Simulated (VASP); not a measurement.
# AlGaN2 (P3m1) in VASP: notebook

The runs below take AlGaN2 through relaxation of cell and atoms, single point, with PBE, r2SCAN.

Everything below comes from runs of VASP 6.6.1. Logs are shortened: lines on timing, memory, paths and dates and some standing lists are left out, and cuts for length are marked.

### Step 1. The structure

It takes space group P3m1 (No. 156, trigonal). Conventional cell: a = 3.172 Å, b = 3.172 Å, c = 10.276 Å, α = 90.00°, β = 90.00°, γ = 120.00°. Around Al (site symmetry 3m) lie 4 N at 1.91 to 1.92 Å. Al (site symmetry 3m) has 4 N at 1.91 to 1.92 Å as nearest neighbours. Ga (site symmetry 3m) has 4 N at 1.95 to 1.98 Å as nearest neighbours. Ga (site symmetry 3m) has 4 N at 1.95 to 1.99 Å as nearest neighbours. N (site symmetry 3m) is surrounded by 4 Al at 1.91 to 1.92 Å. Around N (site symmetry 3m) lie 1 Al at 1.91 Å and 3 Ga at 1.95 Å. Around N (site symmetry 3m) lie 4 Ga at 1.95 to 1.98 Å. Around N (site symmetry 3m) lie 3 Al at 1.92 Å and 1 Ga at 1.99 Å.

The cell was built by a generator and needn't be a form met in nature.

### Step 2. Relaxation of cell and atoms, PBE

File INCAR:

```
ALGO     = Normal         # electronic algorithm
EDIFF    = 1E-7           # SCF threshold, eV
EDIFFG   = -0.005         # ionic threshold
ENCUT    = 520            # plane-wave cutoff, eV
GGA      = PE             # functional
IBRION   = 2              # ionic algorithm
ISIF     = 3              # what is computed and relaxed
ISMEAR   = 0              # smearing method
KPAR     = 8            
LASPH    = T              # aspherical terms in the spheres
LCHARG   = F              # write CHGCAR
LREAL    = F              # projectors in reciprocal space
LWAVE    = F              # write WAVECAR
NELM     = 120            # most SCF steps
NSW      = 60             # ionic steps
POTIM    = 0.3            # step
PREC     = Accurate       # precision mode
SIGMA    = 0.03           # smearing width, eV
```

File KPOINTS:

```
k-points
0
Gamma
  10 10 4
```

File POSCAR:

```
AlGaN2                                  
1.0
    3.1720417251      0.0000000000      0.0000000000
   -1.5860208625      2.7470687189     -0.0000000000
    0.0000000000      0.0000000000     10.2761886195
  Al              Ga              N             
     2     2     4
Direct
     0.0000000000000000    0.0000000000000000    0.2465264517991438
     0.6666666699999979    0.3333333300000021    0.0036019833924207
     0.6666666699999979    0.3333333300000021    0.4972975392566505
     0.0000000000000000    0.0000000000000000    0.7540549495413525
     0.6666666699999979    0.3333333300000021    0.1893710234565891
     0.0000000000000000    0.0000000000000000    0.4322336434651342
     0.6666666699999979    0.3333333300000021    0.6898099549685541
     0.0000000000000000    0.0000000000000000    0.9473144841201584
```

Potentials or basis: VASP PAW PBE potentials, release 64 (Al, Ga_d, N).

Run with:

```
> cat potpaw_PBE.64/Al/POTCAR potpaw_PBE.64/Ga_d/POTCAR potpaw_PBE.64/N/POTCAR > POTCAR
> mpirun -np 8 vasp_std > vasp.out
```

OUTCAR:

```text
EDIFF = 1E-7
   EDIFFG = -0.005
   ENCUT = 520
   GGA = PE
   IBRION = 2
   ISIF = 3
   ISMEAR = 0
   LASPH = T
   LREAL = F
   NELM = 120
   NSW = 60
   POTIM = 0.3
   PREC = Accurate

 ion  position               nearest neighbor table
   1  0.000  0.000  0.247-   6 1.91   5 1.92   5 1.92   5 1.92   2 3.10   2 3.10   2 3.10
   2  0.667  0.333  0.004-   5 1.91   8 1.92   8 1.92   8 1.92   1 3.10   1 3.10   1 3.10
   3  0.667  0.333  0.497-   6 1.95   6 1.95   6 1.95   7 1.98
   4  0.000  0.000  0.754-   7 1.95   7 1.95   7 1.95   8 1.99
   5  0.667  0.333  0.189-   2 1.91   1 1.92   1 1.92   1 1.92
   6  0.000  0.000  0.432-   1 1.91   3 1.95   3 1.95   3 1.95
   7  0.667  0.333  0.690-   4 1.95   4 1.95   4 1.95   3 1.98
   8  0.000  0.000  0.947-   2 1.92   2 1.92   2 1.92   4 1.99

  LATTYP: Found a hexagonal cell.
 ALAT       =     3.1720417251
 C/A-ratio  =     3.2396133185

  Lattice vectors:

 A1 = (   3.1720417251,   0.0000000000,   0.0000000000)
 A2 = (  -1.5860208625,   2.7470687189,   0.0000000000)
 A3 = (   0.0000000000,   0.0000000000,  10.2761886195)

Analysis of symmetry for initial positions (statically):
=====================================================================
 Subroutine PRICEL returns:
 Original cell was already a primitive cell.

 Routine SETGRP: Setting up the symmetry group for a
 hexagonal supercell.

 Subroutine GETGRP returns: Found  6 space group operations
 (whereof  6 operations were pure point group operations)
 out of a pool of 24 trial point group operations.

The static configuration has the point symmetry C_3v.

Analysis of symmetry for dynamics (positions and initial velocities):
=====================================================================
 Subroutine PRICEL returns:
 Original cell was already a primitive cell.

 Routine SETGRP: Setting up the symmetry group for a
 hexagonal supercell.

 Subroutine GETGRP returns: Found  6 space group operations
 (whereof  6 operations were pure point group operations)
 out of a pool of 24 trial point group operations.

The dynamic configuration has the point symmetry C_3v.

 Subroutine INISYM returns: Found  6 space group operations
 (whereof  6 operations are pure point group operations),
 and found     1 'primitive' translations

----------------------------------------------------------------------------------------

                                     Primitive cell

  volume of cell :      89.5448

  direct lattice vectors                    reciprocal lattice vectors
     3.172041725  0.000000000  0.000000000     0.315254365  0.182012192  0.000000000
    -1.586020863  2.747068719  0.000000000     0.000000000  0.364024385  0.000000000
     0.000000000  0.000000000 10.276188619     0.000000000  0.000000000  0.097312344

  length of vectors
     3.172041725  3.172041728 10.276188619     0.364024385  0.364024385  0.097312344

  position of ions in fractional coordinates (direct lattice)
     0.000000000  0.000000000  0.246526452
     0.666666670  0.333333330  0.003601983
     0.666666670  0.333333330  0.497297539
     0.000000000  0.000000000  0.754054950
     0.666666670  0.333333330  0.189371023
     0.000000000  0.000000000  0.432233643
     0.666666670  0.333333330  0.689809955
     0.000000000  0.000000000  0.947314484

  ion indices of the primitive-cell ions
   primitive index   ion index
                 1           1
                 2           2
                 3           3
                 4           4
                 5           5
                 6           6
                 7           7
                 8           8

----------------------------------------------------------------------------------------

 KPOINTS: k-points

Automatic generation of k-mesh.
 Grid dimensions read from file:
 generate k-points for:   10   10    4

 Generating k-lattice:

  Cartesian coordinates                     Fractional coordinates (reciprocal lattice)
     0.031525437  0.018201219  0.000000000     0.100000000  0.000000000  0.000000000
     0.000000000  0.036402438  0.000000000     0.000000000  0.100000000  0.000000000
     0.000000000  0.000000000  0.024328086     0.000000000  0.000000000  0.250000000

  Length of vectors
     0.036402438  0.036402438  0.024328086

  Shift w.r.t. Gamma in fractional coordinates (k-lattice)
     0.000000000  0.000000000  0.000000000

 Subroutine IBZKPT returns following result:
 ===========================================

 Found     50 irreducible k-points:

 Following reciprocal coordinates:
            Coordinates               Weight
  0.000000  0.000000  0.000000      1.000000
  0.100000  0.000000  0.000000      6.000000
  0.200000  0.000000  0.000000      6.000000
  0.300000  0.000000  0.000000      6.000000
  0.400000  0.000000  0.000000      6.000000
  0.500000  0.000000  0.000000      3.000000
[... 16 lines left out ...]
  0.000000  0.400000  0.250000      6.000000
  0.500000  0.000000  0.250000      6.000000
 [... further k-points ...]
   k-points           NKPTS =     50   k-points in BZ     NKDIM =     50   number of bands    NBANDS=     31
   number of dos      NEDOS =    301   number of ions     NIONS =      8
   total plane-waves  NPLWV =  46080
   dimension x,y,z NGX =    24 NGY =   24 NGZ =   80
   dimension x,y,z NGXF=    48 NGYF=   48 NGZF=  160
   ions per type =               2   2   4
   NGX,Y,Z   is equivalent  to a cutoff of  12.58, 12.58, 12.94 a.u.
   NGXF,Y,Z  is equivalent  to a cutoff of  25.16, 25.16, 25.88 a.u.
 SYSTEM =  unknown system
   PREC   = accura    normal or accurate (medium, high low for compatibility)
   ISTART =      0    job   : 0-new  1-cont  2-samecut
   ICHARG =      2    charge: 1-file 2-atom 10-const
   ISPIN  =      1    spin polarized calculation?
   LNONCOLLINEAR =      F non collinear calculations
   LSORBIT =      F    spin-orbit coupling
   LASPH  =      T    aspherical Exc in radial PAW
   ENCUT  =  520.0 eV  38.22 Ry    6.18 a.u.   5.90  5.90 19.11*2*pi/ulx,y,z
   NELM   =    120;   NELMIN=  2; NELMDL= -5     # of ELM steps
   EDIFF  = 0.1E-06   stopping-criterion for ELM
   LREAL  =      F    real-space projection
   EDIFFG = -.5E-02   stopping-criterion for IOM
   NSW    =     60    number of steps for IOM
   IBRION =      2    ionic relax: 0-MD 1-quasi-New 2-CG
   NFREE  =      1    steps in history (QN), initial steepest desc. (CG)
   ISIF   =      3    stress and relaxation
   ISYM   =      2    0-nonsym 1-usesym 2-fastsym
   POTIM  = 0.3000    time-step for ionic-motion
   TEBEG  =    0.0;   TEEND  =   0.0 temperature during run
   PSTRESS=    0.0 pullay stress
   NELECT =      52.0000    total number of electrons
   NUPDOWN=      -1.0000    fix difference up-down
   EMIN   =  10.00;   EMAX   =-10.00  energy-range for DOS
   EFERMI =   0.00;   METHOD = LEGACY
   ISMEAR =     0;   SIGMA  =   0.03  broadening in eV -4-tet -1-fermi 0-gaus
   EFERMI_NEDOS =   21; number of points for ismear=-14 and -15
   IALGO  =     38    algorithm
   IMIX   =      4    mixing-type and parameters
     AMIX     =   0.40;   BMIX     =  1.00
     AMIX_MAG =   1.60;   BMIX_MAG =  1.00
  volume/ion in A,a.u.               =      11.19        75.53
  Fermi-wavevector in a.u.,A,eV,Ry     =   1.365827  2.581039 25.381453  1.865484
  Thomas-Fermi vector in A             =   2.492022
   LORBIT       =      0    0 simple, 1 ext, 2 COOP (PROOUT), +10 PAW based schemes
   GGA     = PE    functional components
   LHFCALC =     F    Hartree Fock is set to
   AEXX    =    0.0000 exact exchange contribution
   IVDW    =     0    specifies the selected vdW correction
   LEPSILON=     F    determine dielectric tensor
   LRPA    =     F    only Hartree local field effects (RPA)
 conjugate gradient relaxation of ions
 non-spin polarized calculation
 Gauss-broadening in eV      SIGMA  =   0.03
  energy-cutoff  :      520.00
  volume of cell :       89.54
 maximum number of plane-waves:      2436
   NGX = 11   NGY = 11   NGZ = 39

--------------------------------------- Ionic step        1  -------------------------------------------

 number of electron      51.9999999 magnetization

 Free energy of the ion-electron system (eV)
  ---------------------------------------------------
  ext. energy  EPLUGINS =         0.00000000
  ---------------------------------------------------
  free energy    TOTEN  =       -54.03982415 eV

  energy without entropy =      -54.03982415  energy(sigma->0) =      -54.03982415

------------------------ aborting loop because EDIFF is reached ----------------------------------------

  FORCE on cell =-STRESS in cart. coord.  units (eV):
  Direction    XX          YY          ZZ          XY          YZ          ZX
  --------------------------------------------------------------------------------------
  -------------------------------------------------------------------------------------
  Total        0.0212226      0.0212226      0.0081060      0.0000000      0.0000000      0.0000000
  in kB        0.3797247      0.3797247      0.1450355      0.0000000      0.0000000      0.0000000
  external PRESSURE =       0.3014950 kB  Pullay stress =       0.0000000 kB
[... 237 lines left out ...]
  energy  without entropy=      -54.0398348788  energy(sigma->0) =      -54.03983488

--------------------------------------- Ionic step        7  -------------------------------------------

 number of electron      51.9999999 magnetization

 Free energy of the ion-electron system (eV)
  ---------------------------------------------------
  ext. energy  EPLUGINS =         0.00000000
  ---------------------------------------------------
  free energy    TOTEN  =       -54.03983947 eV

  energy without entropy =      -54.03983947  energy(sigma->0) =      -54.03983947

 E-fermi :   5.7877     XC(G=0): -11.1938

 val. band max:        5.6236617012   @ k =   0.0000   0.0000   0.0000
 cond. band min:       8.2108813304   @ k =   0.0000   0.0000   0.0000
 fundamental gap:      2.5872196292
 Fermi energy:         5.7876600305

 k-point     1 :       0.0000    0.0000    0.0000
  band No.  band energies     occupation
      1      -9.9974      2.00000
      2      -9.4347      2.00000
      3      -9.2630      2.00000
      4      -8.4173      2.00000
      5      -7.6742      2.00000
      6      -7.6742      2.00000
[... 805 lines left out ...]
     30      10.9860      0.00000
     31      12.6363      0.00000

 [... further k-points ...]

------------------------ aborting loop because EDIFF is reached ----------------------------------------

  FORCE on cell =-STRESS in cart. coord.  units (eV):
  Direction    XX          YY          ZZ          XY          YZ          ZX
  --------------------------------------------------------------------------------------
  -------------------------------------------------------------------------------------
  Total       -0.0033903     -0.0033903     -0.0034763     -0.0000000      0.0000000      0.0000000
  in kB       -0.0606439     -0.0606439     -0.0621822     -0.0000000      0.0000000      0.0000000
  external PRESSURE =      -0.0611566 kB  Pullay stress =       0.0000000 kB
[... 23 lines left out ...]
  FREE ENERGIE OF THE ION-ELECTRON SYSTEM (eV)
  ---------------------------------------------------
  free  energy   TOTEN  =       -54.0398394675 eV

  energy  without entropy=      -54.0398394675  energy(sigma->0) =      -54.03983947

 reached required accuracy - stopping structural energy minimisation
```

Run time: 90 s. Hardware: 8 MPI ranks of Intel Xeon Platinum 8488C (Sapphire Rapids), shared host; peak memory 0.32 GiB.

What came out:

```
Free energy                            : -54.0398 eV
Relaxed volume                         : 11.20 Å³/atom
Relaxed cell                           : a = 3.172 Å, b = 3.172 Å, c = 10.276 Å, α = 90.00°, β = 90.00°, γ = 120.00°
Space group after relaxing (to 0.05 Å) : P3m1 (No. 156)
Energy gained by relaxing              : 0.0 meV/atom
Ionic steps                            : 7
Pressure after relaxing                : 0.0 GPa
Band gap on the k mesh                 : 2.59 eV, direct
```

Final structure:
```
Al Ga N
1.0
     3.17250    0.00000    0.00000
    -1.58625    2.74746    0.00000
     0.00000    0.00000   10.27615
Al Ga N
2 2 4
Direct
  0.00000 0.00000 0.24648
  0.66667 0.33333 0.00365
  0.66667 0.33333 0.49722
  0.00000 0.00000 0.75407
  0.66667 0.33333 0.18939
  0.00000 0.00000 0.43218
  0.66667 0.33333 0.68982
  0.00000 0.00000 0.94740
```

Levels at points of the mesh, in eV from the valence-band top:
```csv
k point,band 24,band 25,band 26,band 27,band 28,band 29
"(0.00, 0.00, 0.00)",-0.17,0.00,0.00,2.59,4.53,5.11
"(0.50, 0.00, 0.00)",-1.76,-1.72,-0.95,4.53,4.56,5.30
"(0.00, 0.00, 0.50)",-0.42,-0.02,-0.02,3.36,3.97,5.00
"(0.50, 0.00, 0.50)",-1.45,-1.30,-1.15,4.12,4.79,5.23
```

A k mesh can miss the band edges. As with any semilocal functional, this PBE gap is likely too small.

(Part 1 of 3 ends here.)
